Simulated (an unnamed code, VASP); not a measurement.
**One calculation of ScAl3, two programs**

The input INCAR:

```
SYSTEM = ScAl3
PREC = Accurate
ENCUT = 600
EDIFF = 1E-6
ISMEAR = 0
SIGMA = 0.1
LREAL = .FALSE.
LASPH = .TRUE.
NELM = 60
ALGO = Normal
ISIF = 3
LWAVE = .FALSE.
LCHARG = .FALSE.
GGA = PE
IBRION = 2
NSW = 90
EDIFFG = -0.04
```

The input KPOINTS:

```
Automatic mesh
0
G
  6 6 6
  0 0 0
```

File POSCAR:

```
ScAl3
1.0
    0.0000000000      3.1466967000      3.1466967000
    3.1466967000      0.0000000000      3.1466967000
    3.1466967000      3.1466967000      0.0000000000
Sc Al
1 3
Direct
    0.0000000000      0.0000000000      0.0000000000
    0.5000000000      0.5000000000      0.5000000000
    0.2500000000      0.2500000000      0.2500000000
    0.7500000000      0.7500000000      0.7500000000
```

Input for the unnamed code:

```yaml
crystal:
  lattice:
    - [0.0, 3.1466967, 3.1466967]
    - [3.1466967, 0.0, 3.1466967]
    - [3.1466967, 3.1466967, 0.0]
  atoms:
    - { symbol: Sc, position: [0.0, 0.0, 0.0] }
    - { symbol: Al, position: [0.5, 0.5, 0.5] }
    - { symbol: Al, position: [0.25, 0.25, 0.25] }
    - { symbol: Al, position: [0.75, 0.75, 0.75] }
basis:
  ecutwfc: 420
kpoints:
  mp_grid: { grid: [6, 6, 6] }
hamiltonian:
  xc: pbe
scf:
  occupations: { method: gaussian, width: 0.1 }
  lower_state_search: "off"
output:
  forces: true
  stress: true
  eigenvalues: true
relax:
  adjacent_minimum: "off"
  f_tol: 0.04
  max_steps: 70
  cell: { stress_tol: 0.4 }
```

Alike in both runs: task relaxation of cell and atoms; functional PBE; k mesh 6 × 6 × 6; occupations gaussian, width 0.1 eV; no spin polarisation.

|  | VASP | unnamed code |
| --- | --- | --- |
| version | VASP 6.6.1 | unnamed code |
| potentials or method | VASP PAW PBE potentials, release 64 (Sc_sv, Al) | scalar-relativistic, plane waves, PAW |
| plane-wave cutoff (eV) | 600 | 420 |
| valence electrons in the cell | 20 | 20 |

|  | VASP | unnamed code | unnamed code less VASP |
| --- | --- | --- | --- |
| gap on the k mesh at the Fermi level, each at its own relaxed structure (eV) | none | none | - |
| relaxed volume (Å³/atom) | 18.01 | 17.97 | -0.036 |
| relaxed cell length with the largest relative difference (Å) | 4.670 | 4.667 | -0.0031 |
| energy change over the relaxation (meV/atom) | -93 | -92 | +1.2 |

A gap of «none» marks a metal or a gap that the smearing closes.

Caveats: the volume moved by over 15 % (VASP).

How long it took:

|  | unnamed code | VASP |
| --- | --- | --- |
| wall time | 20 s | not given |
| run on | 1 thread | 1 core |
| processor | Intel Xeon at 2.5 GHz (Skylake/Cascade Lake) | Intel Xeon 6975P-C (Granite Rapids) |
| launch command | `dft run input.yaml --threads 1 --pin off --max-ram 2560MiB --backend cpu --events-out ev --progress --plain --runs-dir out` | `mpirun -np 1 vasp_std > vasp.out` |

Each time is that of a single run on a shared host, so it is rough. The unnamed code's time covers its whole relaxation, of 3 steps. The unnamed code was a development build. These times show the scale of the cost.
